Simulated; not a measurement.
**TlBiSe2, single run**

Run with:

```bash
dft run input.yaml --threads 1 --pin off --max-ram 2560MiB --backend cpu --events-out ev --progress --plain --runs-dir out
```

input.yaml:

```yaml
crystal:
  lattice:
    - [2.11963, 3.671302, 0.0]
    - [-2.11963, 3.671302, 0.0]
    - [0.0, -2.447535, 7.530773]
  atoms:
    - { symbol: Tl, position: [0.5, 0.5, 0.5] }
    - { symbol: Bi, position: [0.0, 0.0, 0.0] }
    - { symbol: Se, position: [0.2624, 0.2624, 0.7872] }
    - { symbol: Se, position: [0.7376, 0.7376, 0.2128] }
  symmetry: { tolerance: 0.0003 }
kpoints:
  mp_grid: { grid: [5, 5, 5], shift: [0, 0, 0] }
magnetization:
  spin_polarized: false
scf:
  occupations: { method: fermi_dirac }
hamiltonian:
  pseudopotentials: { kind: paw }
  xc: lda
basis:
  ecutwfc: 420
output:
  forces: true
  stress: true
  eigenvalues: true
  write_density: true
  write_potential: true
  elf: true
  volumetric_format: npy
```

Origin of the cell: a known structure type with other elements, at an estimated volume, so it need not be a known compound.

The smearing width isn't typed, so it takes its default of 0.1 eV.

Output (shortened):

```
SCF iter   1: F=—  HF=-34000.542578 eV  Δρ=4.52e-3  dr2=2.46e-2
SCF iter   2: F=—  HF=-34000.534440 eV  Δρ=2.35e-3  dr2=4.74e-3
SCF iter   3: F=—  HF=-34000.533233 eV  Δρ=6.32e-4  dr2=5.69e-4
SCF iter   4: F=—  HF=-34000.533139 eV  Δρ=1.95e-4  dr2=1.29e-4
SCF iter   5: F=—  HF=-34000.533120 eV  Δρ=6.62e-5  dr2=3.36e-5
SCF iter   6: F=—  HF=-34000.533140 eV  Δρ=3.00e-5  dr2=6.72e-6
SCF iter   7: F=—  HF=-34000.533139 eV  Δρ=1.27e-5  dr2=5.11e-7
SCF iter   8: F=-34000.533139 eV  HF=-34000.533139 eV  Δρ=3.79e-6  dr2=3.51e-8
SCF 1 converged in 8 iterations: F = -34000.533139 eV  dr2 = 3.51e-8
SCF converged after 8 iterations
Free energy (F): -34000.533139 eV
Harris-Foulkes:  -34000.533139 eV  (|F-HF|=1.18e-8)
Internal energy: -34000.529039 eV  (E = F + TS)
E sigma→0 (E₀):  -34000.531089 eV
Entropy (-TS):   -0.004100 eV (-1.025 meV/atom)
Fermi energy:    8.339047 eV
--- Per-component energies (eV) ---
  E_band       = -899.686809
  E_kinetic    = 872.235097
  E_local      = -7659.845755  (includes V_loc(G=0)·N_el)
  E_nonlocal   = -290.754831
  E_hartree    = 3399.361016
  E_xc         = -587.607595
  E_vxc        = -485.643804  (∫ρ·V_xc dr)
  E_paw        = -23872.847894  (= ΣΔE_a)
  E_vpaw       = -134.398334  (= ΣTr[D̂ρ^β])
  E_aug_tail   = -0.001683  (compensation charges beyond the density's cutoff)
  E_ewald      = -5865.355673
  E_core_change = 4.288279  (= ΣΔE_core)
  E_smearing   = -0.004100  (= −TS)
  Σ components = -34000.533139   (vs F -34000.533139, Δ=0.00e0)
--- Forces (eV/Å), atoms counted from 1 ---
  atom   1  Tl     0.000000     0.000000     0.000000
  atom   2  Bi     0.000000     0.000000     0.000000
  atom   3  Se     0.000000     0.000000    -0.350212
  atom   4  Se     0.000000    -0.000000     0.350212
  max |Σ_I F_I| component: 1.11e-16 eV/Å
--- Stress (GPa, compression-positive) ---
       -1.420538      -0.000000       0.000000
        0.000000      -1.420538       0.000000
        0.000000       0.000000      -1.930043
  P = ⅓ Tr σ = -1.5904 GPa (-15.904 kbar)
```

Caveats: no spin-orbit coupling, though heavy elements are present; the k mesh is coarse if the cell is a metal.

The run took 7.4 s on 1 thread of Arm Neoverse V1, on a shared host, peak memory 0.4 GiB, from the program's own first density.
